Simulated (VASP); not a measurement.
# B9HN10 in VASP: notebook

One slab, B9HN10, is run at these levels: LDA; tasks: single point.

Everything below comes from runs of VASP 6.6.1. Logs are shortened: lines on timing, memory, paths and dates and some standing lists are left out, and cuts for length are marked.

## (1) Starting point

The cell holds a slab with vacuum, 20 atoms: a = 7.530 Å, b = 7.530 Å, c = 12.000 Å, α = 90.00°, β = 90.00°, γ = 120.00°.

The cell was built by a generator and needn't be a form met in nature.

## (2) Single point, LDA

Input file INCAR:

```
PREC = Accurate
ENCUT = 520
EDIFF = 1E-6
ISMEAR = 0
SIGMA = 0.05
LREAL = Auto
LASPH = T
NELM = 100
ALGO = Fast
ISIF = 2
LWAVE = F
LCHARG = F
NBANDS = 55
```

Input file KPOINTS:

```
regular mesh
0
Gamma
  2 2 1
```

Input file POSCAR:

```
B9HN10
1.0
    7.5300000000      0.0000000000      0.0000000000
   -3.7650000000      6.5211710000      0.0000000000
    0.0000000000      0.0000000000     12.0000000000
B N H
9 10 1
Direct
    0.0008905297      0.0023424227      0.0841167045
    0.0064434241      0.3374006009      0.0832347004
    0.0008924174      0.6670373278      0.0840605003
    0.3238834008     -0.0038631135      0.0686961487
    0.3391790875      0.3374830808      0.0865540672
    0.3392059067      0.6701017287      0.0866452719
    0.6726002185      0.0067549451      0.1034659914
    0.6726083789      0.3342510919      0.1030175042
    0.6690250582      0.6687162459      0.0984290922
    0.2240594459      0.1134667711      0.0770480372
    0.2288245250      0.4485924448      0.0829890559
    0.2240620627      0.7790300776      0.0772818033
    0.5517158319      0.1100487112      0.0659534540
    0.5585985159      0.4464189799      0.1003394892
    0.5585591719      0.7805008629      0.1004557098
    0.8959270964      0.1160378054      0.0860464855
    0.8958834404      0.4482951566      0.0857515049
    0.8917950566      0.7801161134      0.0903756479
    0.6139106480      0.1409514210      0.1892519543
    0.4828694836      0.0754111257      0.2371195772
```

Potentials or basis: VASP PAW LDA potentials, release 64 (B, N, H).

Run with:

```sh
> cat potpaw_LDA.64/B/POTCAR potpaw_LDA.64/N/POTCAR potpaw_LDA.64/H/POTCAR > POTCAR
> mpirun -np 1 vasp_std > vasp.out
```

OUTCAR:

```text
PREC = Accurate
   ENCUT = 520
   EDIFF = 1E-6
   ISMEAR = 0
   LREAL = Auto
   LASPH = T
   NELM = 100
   ISIF = 2

 ion  position               nearest neighbor table
   1  0.001  0.002  0.084-  16 1.43  18 1.45  10 1.46
   2  0.006  0.337  0.083-  16 1.44  17 1.44  11 1.45
   3  0.001  0.667  0.084-  17 1.43  18 1.45  12 1.46
   4  0.324  0.996  0.069-  12 1.42  10 1.42  13 1.49
   5  0.339  0.337  0.087-  14 1.44  11 1.44  10 1.47
   6  0.339  0.670  0.087-  15 1.44  11 1.45  12 1.47
   7  0.673  0.007  0.103-  16 1.47  15 1.48  13 1.53  19 1.65
   8  0.673  0.334  0.103-  17 1.47  14 1.48  13 1.53  19 1.66
   9  0.669  0.669  0.098-  15 1.45  14 1.45  18 1.46
  10  0.224  0.113  0.077-   4 1.42   1 1.46   5 1.47
  11  0.229  0.449  0.083-   5 1.44   6 1.45   2 1.45
  12  0.224  0.779  0.077-   4 1.42   3 1.46   6 1.47
  13  0.552  0.110  0.066-   4 1.49   8 1.53   7 1.53  19 1.53
  14  0.559  0.446  0.100-   5 1.44   9 1.45   8 1.48
  15  0.559  0.781  0.100-   6 1.44   9 1.45   7 1.48
  16  0.896  0.116  0.086-   1 1.43   2 1.44   7 1.47
  17  0.896  0.448  0.086-   3 1.43   2 1.44   8 1.47
  18  0.892  0.780  0.090-   3 1.45   1 1.45   9 1.46
  19  0.614  0.141  0.189-  20 1.03  13 1.53   7 1.65   8 1.66
  20  0.483  0.075  0.237-  19 1.03

  LATTYP: Found a hexagonal cell.
 ALAT       =     7.5300000000
 C/A-ratio  =     1.5936254980

  Lattice vectors:

 A1 = (   7.5300000000,   0.0000000000,   0.0000000000)
 A2 = (  -3.7650000000,   6.5211710000,   0.0000000000)
 A3 = (   0.0000000000,   0.0000000000,  12.0000000000)

Analysis of symmetry for initial positions (statically):
=====================================================================
 Subroutine PRICEL returns:
 Original cell was already a primitive cell.

 Routine SETGRP: Setting up the symmetry group for a
 hexagonal supercell.

 Subroutine GETGRP returns: Found  1 space group operations
 (whereof  1 operations were pure point group operations)
 out of a pool of 24 trial point group operations.

The static configuration has the point symmetry C_1 .

Analysis of symmetry for dynamics (positions and initial velocities):
=====================================================================
 Subroutine PRICEL returns:
 Original cell was already a primitive cell.

 Routine SETGRP: Setting up the symmetry group for a
 hexagonal supercell.

 Subroutine GETGRP returns: Found  1 space group operations
[... 123 lines left out ...]
   NFREE  =      0    steps in history (QN), initial steepest desc. (CG)
   ISIF   =      2    stress and relaxation
   ISYM   =      2    0-nonsym 1-usesym 2-fastsym
   POTIM  = 0.5000    time-step for ionic-motion
   TEBEG  =    0.0;   TEEND  =   0.0 temperature during run
   PSTRESS=    0.0 pullay stress
   NELECT =      78.0000    total number of electrons
   NUPDOWN=      -1.0000    fix difference up-down
   EMIN   =  10.00;   EMAX   =-10.00  energy-range for DOS
   EFERMI =   0.00;   METHOD = LEGACY
   ISMEAR =     0;   SIGMA  =   0.05  broadening in eV -4-tet -1-fermi 0-gaus
   EFERMI_NEDOS =   21; number of points for ismear=-14 and -15
   IALGO  =     68    algorithm
   IMIX   =      4    mixing-type and parameters
     AMIX     =   0.40;   BMIX     =  1.00
     AMIX_MAG =   1.60;   BMIX_MAG =  1.00
  volume/ion in A,a.u.               =      29.46       198.82
  Fermi-wavevector in a.u.,A,eV,Ry     =   0.834332  1.576660  9.471158  0.696111
  Thomas-Fermi vector in A             =   1.947706
   LORBIT       =      0    0 simple, 1 ext, 2 COOP (PROOUT), +10 PAW based schemes
   GGA     = CA    functional components
   LHFCALC =     F    Hartree Fock is set to
   AEXX    =    0.0000 exact exchange contribution
   IVDW    =     0    specifies the selected vdW correction
   LEPSILON=     F    determine dielectric tensor
   LRPA    =     F    only Hartree local field effects (RPA)
 non-spin polarized calculation
 RMM-DIIS sequential band-by-band and
 Gauss-broadening in eV      SIGMA  =   0.05
  energy-cutoff  :      520.00
  volume of cell :      589.25
 maximum number of plane-waves:     15874
   NGX = 29   NGY = 29   NGZ = 45

 number of electron      78.0000004 magnetization

 Free energy of the ion-electron system (eV)
  ---------------------------------------------------
  ext. energy  EPLUGINS =         0.00000000
  ---------------------------------------------------
  free energy    TOTEN  =      -182.84741324 eV

  energy without entropy =     -182.84741324  energy(sigma->0) =     -182.84741324

 E-fermi :  -3.0790     XC(G=0):  -3.7712

 val. band max:       -3.3396573126   @ k =   0.5000   0.5000   0.0000
 cond. band min:       0.3123732392   @ k =   0.0000   0.0000   0.0000
 fundamental gap:      3.6520305517
 Fermi energy:        -3.0790104742

 k-point     1 :       0.0000    0.0000    0.0000
  band No.  band energies     occupation
      1     -23.7382      2.00000
      2     -20.5648      2.00000
      3     -19.1584      2.00000
      4     -19.1218      2.00000
      5     -18.9281      2.00000
      6     -18.9084      2.00000
[... 205 lines left out ...]
     50       3.7828      0.00000
     51       3.8953      0.00000
 [bands above 51 left out]

------------------------ aborting loop because EDIFF is reached ----------------------------------------

  FORCE on cell =-STRESS in cart. coord.  units (eV):
  Direction    XX          YY          ZZ          XY          YZ          ZX
  --------------------------------------------------------------------------------------
  -------------------------------------------------------------------------------------
  Total       -5.2982526     -7.8829934      0.0430387      2.2147736     -0.0181428     -0.0269651
  in kB      -14.4059344    -21.4338376      0.1170221      6.0219633     -0.0493303     -0.0733179
  external PRESSURE =     -11.9075833 kB  Pullay stress =       0.0000000 kB

 VOLUME and BASIS-vectors are now :
 -----------------------------------------------------------------------------
  energy-cutoff  :      520.00
  volume of cell :      589.25
      direct lattice vectors                 reciprocal lattice vectors
     7.530000000  0.000000000  0.000000000     0.132802125  0.076673346  0.000000000
    -3.765000000  6.521171000  0.000000000     0.000000000  0.153346692  0.000000000
     0.000000000  0.000000000 12.000000000     0.000000000  0.000000000  0.083333333

 POSITION                                       TOTAL-FORCE (eV/Angst)
 -----------------------------------------------------------------------------------
     -0.00211      0.01528      1.00940        -0.014019     -0.017684     -0.019018
     -1.22179      2.20025      0.99882        -0.015086      0.001839     -0.022706
     -2.50468      4.34986      1.00873        -0.017433     -0.023867     -0.011894
     -1.31161      6.49598      0.82435         0.004866      0.008832     -0.000123
      1.28339      2.20078      1.03865         0.009855      0.002951      0.001323
      0.03129      4.36985      1.03974        -0.002787     -0.001978      0.008016
[... 12 lines left out ...]
      4.09207      0.91917      2.27102         0.033429      0.018769      0.103783
      3.35208      0.49177      2.84543        -0.045862     -0.027032      0.043905
 -----------------------------------------------------------------------------------
    total drift:                               -0.001288     -0.000246      0.000526

  FREE ENERGIE OF THE ION-ELECTRON SYSTEM (eV)
  ---------------------------------------------------
  free  energy   TOTEN  =      -182.8474132389 eV

  energy  without entropy=     -182.8474132389  energy(sigma->0) =     -182.84741324
```

OSZICAR:

```text
N       E                     dE             d eps       ncg     rms          rms(c)
DAV:   1     0.696446525613E+03    0.69645E+03   -0.31451E+04   440   0.112E+03
DAV:   2    -0.807410786699E+02   -0.77719E+03   -0.74301E+03   641   0.283E+02
DAV:   3    -0.198316964725E+03   -0.11758E+03   -0.11665E+03   528   0.120E+02
[... 15 lines left out ...]
RMM:  19    -0.182847386499E+03   -0.64335E-04   -0.40837E-05   567   0.186E-02    0.510E-03
RMM:  20    -0.182847403157E+03   -0.16658E-04   -0.87190E-06   478   0.756E-03    0.255E-03
RMM:  21    -0.182847411004E+03   -0.78464E-05   -0.56143E-06   510   0.726E-03    0.250E-03
RMM:  22    -0.182847412405E+03   -0.14017E-05   -0.11195E-06   412   0.303E-03    0.118E-03
RMM:  23    -0.182847413239E+03   -0.83346E-06   -0.61692E-07   404   0.265E-03
   1 F= -.18284741E+03 E0= -.18284741E+03  d E =-.200294E-13
```

stdout:

```text
POSCAR found type information on POSCAR B N H
 POSCAR found :  3 types and      20 ions
 scaLAPACK will be used
 LDA part: xc-table for (Slater(with rela. corr.)+CA(PZ))
 , standard interpolation
 POSCAR, INCAR and KPOINTS ok, starting setup
 FFT: planning ... GRIDC
 FFT: planning ... GRID_SOFT
 FFT: planning ... GRID
 WAVECAR not read
 entering main loop
```

Run time: 4.4 min. Hardware: 1 thread of Intel Xeon Platinum 8259CL at 2.50GHz (Skylake/Cascade Lake), shared host; peak memory 0.48 GiB.

Results:

```
Free energy            : -182.8474 eV
Largest force          : 0.134 eV/Å
Band gap on the k mesh : 3.65 eV, indirect (least direct gap 3.79 eV)
```

Forces on the atoms (eV/Å):
```
B   -0.014 -0.018 -0.019
B   -0.015  0.002 -0.023
B   -0.017 -0.024 -0.012
B    0.005  0.009  0.000
B    0.010  0.003  0.001
B   -0.003 -0.002  0.008
B    0.031  0.019 -0.001
B    0.027  0.018  0.014
B    0.016  0.004  0.005
N    0.000  0.016  0.002
N    0.001  0.009  0.019
N    0.023 -0.012 -0.010
N   -0.050 -0.022 -0.123
N   -0.019 -0.011 -0.012
N   -0.016 -0.001 -0.002
N    0.019 -0.009 -0.004
N    0.014  0.021  0.002
N    0.002  0.006  0.005
N    0.033  0.019  0.104
H   -0.046 -0.027  0.044
```

Caveat: the k mesh is coarse (spacing up to 0.48 Å⁻¹), so the values aren't converged. Expect the measured gap to be larger: semilocal functionals such as LDA lack the derivative discontinuity.

## (3) Single point, LDA

Input file INCAR:

```
SYSTEM = B9HN10
ALGO = Fast
EDIFF = 1E-6
ENCUT = 520
GGA = CA
ISIF = 2
ISMEAR = 0
LASPH = .True.
LCHARG = .False.
LREAL = Auto
LWAVE = .False.
NBANDS = 55
NELM = 100
PREC = Accurate
SIGMA = 0.05
```

Input file KPOINTS:

```
k-points
0
Gamma
  2 2 1
  0 0 0
```

Input file POSCAR:

```
B9HN10
1.0
    7.5300000000      0.0000000000      0.0000000000
   -3.7650000000      6.5211710000      0.0000000000
    0.0000000000      0.0000000000     12.0000000000
B N H
9 10 1
Direct
    0.0023548177     -0.0114908864      0.0864722638
    0.0011717505      0.3361774300      0.0890967561
   -0.0015106593      0.6596313857      0.0822169934
    0.3404364254     -0.0029839168      0.0824880417
    0.3303737867      0.3267488855      0.0833958633
    0.3295236113      0.6596735291      0.0824384717
    0.6486085366     -0.0055110529      0.0879224975
    0.6573422832      0.3159596655      0.0843839859
    0.6604278062      0.6581225177      0.0837217319
    0.2189346707      0.1043767109      0.0822045327
    0.2183962452      0.4372976534      0.0839854362
    0.2188336588      0.7692733938      0.0814637383
    0.5579414955      0.1062801761      0.0201019581
    0.5500281617      0.4365964520      0.0832663915
    0.5500223268      0.7691401733      0.0843545876
    0.8853164447      0.1046092850      0.1096511671
    0.8863925924      0.4371402650      0.0856175053
    0.8851848041      0.7703142356      0.0831608113
    0.5470988078      0.1021187013      0.1503620981
    0.8834929541      0.1005997961      0.1961951084
```

Potentials or basis: VASP PAW LDA potentials, release 64 (B, N, H).

Run with:

```sh
> cat potpaw_LDA.64/B/POTCAR potpaw_LDA.64/N/POTCAR potpaw_LDA.64/H/POTCAR > POTCAR
> mpirun -np 1 vasp_std > vasp.out
```

OUTCAR:

```text
SYSTEM = B9HN10
   EDIFF = 1E-6
   ENCUT = 520
   GGA = CA
   ISIF = 2
   ISMEAR = 0
   LASPH = .True.
   LREAL = Auto
   NELM = 100
   PREC = Accurate

 ion  position               nearest neighbor table
   1  0.002  0.989  0.086-  10 1.41  18 1.42  16 1.55
   2  0.001  0.336  0.089-  17 1.41  11 1.42  16 1.53
   3  0.998  0.660  0.082-  12 1.44  17 1.45  18 1.46
   4  0.340  0.997  0.082-  12 1.49  10 1.49  19 1.57  13 1.60
   5  0.330  0.327  0.083-  14 1.43  10 1.45  11 1.45
[... 447 lines left out ...]
  Total       -8.9651246     -7.7849299      0.1656784     -0.2635325      0.0111480     -0.0136681
  in kB      -24.3761494    -21.1672030      0.4504790     -0.7165443      0.0303113     -0.0371635
  external PRESSURE =     -15.0309578 kB  Pullay stress =       0.0000000 kB

 VOLUME and BASIS-vectors are now :
 -----------------------------------------------------------------------------
  energy-cutoff  :      520.00
  volume of cell :      589.25
      direct lattice vectors                 reciprocal lattice vectors
     7.530000000  0.000000000  0.000000000     0.132802125  0.076673346  0.000000000
    -3.765000000  6.521171000  0.000000000     0.000000000  0.153346692  0.000000000
     0.000000000  0.000000000 12.000000000     0.000000000  0.000000000  0.083333333

 POSITION                                       TOTAL-FORCE (eV/Angst)
 -----------------------------------------------------------------------------------
     -3.70401      6.44624      1.03767         0.001063      0.001962     -0.012072
     -1.25688      2.19227      1.06916         0.001188     -0.003451     -0.011156
      5.03511      4.30157      0.98660        -0.003076     -0.000425      0.003629
     -1.19028      6.50171      0.98986        -0.034790     -0.015635     -0.003089
      1.25751      2.13079      1.00075         0.004589     -0.005533     -0.003654
     -0.00236      4.30184      0.98926         0.002578     -0.002000     -0.001288
[... 12 lines left out ...]
      3.73518      0.66593      1.80435        -0.012294      0.019228      0.177411
      6.27394      0.65603      2.35434        -0.003004     -0.003641      0.078040
 -----------------------------------------------------------------------------------
    total drift:                               -0.005658      0.004879      0.004114

  FREE ENERGIE OF THE ION-ELECTRON SYSTEM (eV)
  ---------------------------------------------------
  free  energy   TOTEN  =      -181.7082160165 eV

  energy  without entropy=     -181.7082160165  energy(sigma->0) =     -181.70821602
```

OSZICAR:

```text
N       E                     dE             d eps       ncg     rms          rms(c)
DAV:   1     0.698025808123E+03    0.69803E+03   -0.31457E+04   440   0.112E+03
DAV:   2    -0.811426458292E+02   -0.77917E+03   -0.74535E+03   664   0.283E+02
DAV:   3    -0.196669011929E+03   -0.11553E+03   -0.11468E+03   536   0.119E+02
[... 17 lines left out ...]
RMM:  21    -0.181708205098E+03   -0.89536E-05   -0.37579E-06   468   0.572E-03    0.137E-03
RMM:  22    -0.181708212642E+03   -0.75435E-05   -0.18769E-06   439   0.431E-03    0.152E-03
RMM:  23    -0.181708214557E+03   -0.19157E-05   -0.59352E-07   410   0.219E-03    0.774E-04
RMM:  24    -0.181708215770E+03   -0.12128E-05   -0.35677E-07   394   0.169E-03    0.288E-04
RMM:  25    -0.181708216016E+03   -0.24630E-06   -0.71887E-08   311   0.922E-04
   1 F= -.18170822E+03 E0= -.18170822E+03  d E =-.332852E-12
```

stdout:

```text
POSCAR found type information on POSCAR B N H
 POSCAR found :  3 types and      20 ions
 scaLAPACK will be used
 LDA part: xc-table for (Slater(with rela. corr.)+CA(PZ))
 , standard interpolation
 POSCAR, INCAR and KPOINTS ok, starting setup
 FFT: planning ... GRIDC
 FFT: planning ... GRID_SOFT
 FFT: planning ... GRID
 WAVECAR not read
 entering main loop
```

It took 4.9 min on 1 thread of Intel Xeon Platinum 8259CL at 2.50GHz (Skylake/Cascade Lake), shared host; peak memory 0.48 GiB.

What came out:

```yaml
Free_energy: -181.7082 eV
Largest_force: 0.179 eV/Å
Band_gap_on_the_k_mesh: 3.75 eV, indirect (least direct gap 3.81 eV)
```

Forces in eV/Å, atoms in the order of the input:
```
B    0.001  0.002 -0.012
B    0.001 -0.003 -0.011
B   -0.003  0.000  0.004
B   -0.035 -0.016 -0.003
B    0.005 -0.006 -0.004
B    0.003 -0.002 -0.001
B    0.061 -0.023 -0.009
B    0.008  0.049  0.003
B    0.000  0.010  0.004
N   -0.002  0.002 -0.001
N   -0.004  0.000  0.000
N    0.000  0.004  0.002
N   -0.001 -0.005 -0.176
N   -0.002 -0.002 -0.006
N    0.005 -0.002  0.001
N   -0.012 -0.007 -0.044
N   -0.004 -0.013  0.001
N   -0.006 -0.006 -0.002
N   -0.012  0.019  0.177
H   -0.003 -0.004  0.078
```

Levels at points of the mesh, in eV from the valence-band top:
```
           k point  band 37  band 38  band 39  band 40  band 41  band 42
(0.00, 0.00, 0.00)    -0.76    -0.31    -0.22     4.00     4.43     4.59
(0.50, 0.00, 0.00)    -1.28    -0.15    -0.06     3.75     4.18     4.71
(0.00, 0.50, 0.00)    -1.34    -0.62    -0.05     4.14     4.21     4.50
(0.50, 0.50, 0.00)    -1.26    -0.71     0.00     4.19     4.34     4.57
```

Caveat: the k mesh is coarse (spacing up to 0.48 Å⁻¹), so the values aren't converged.
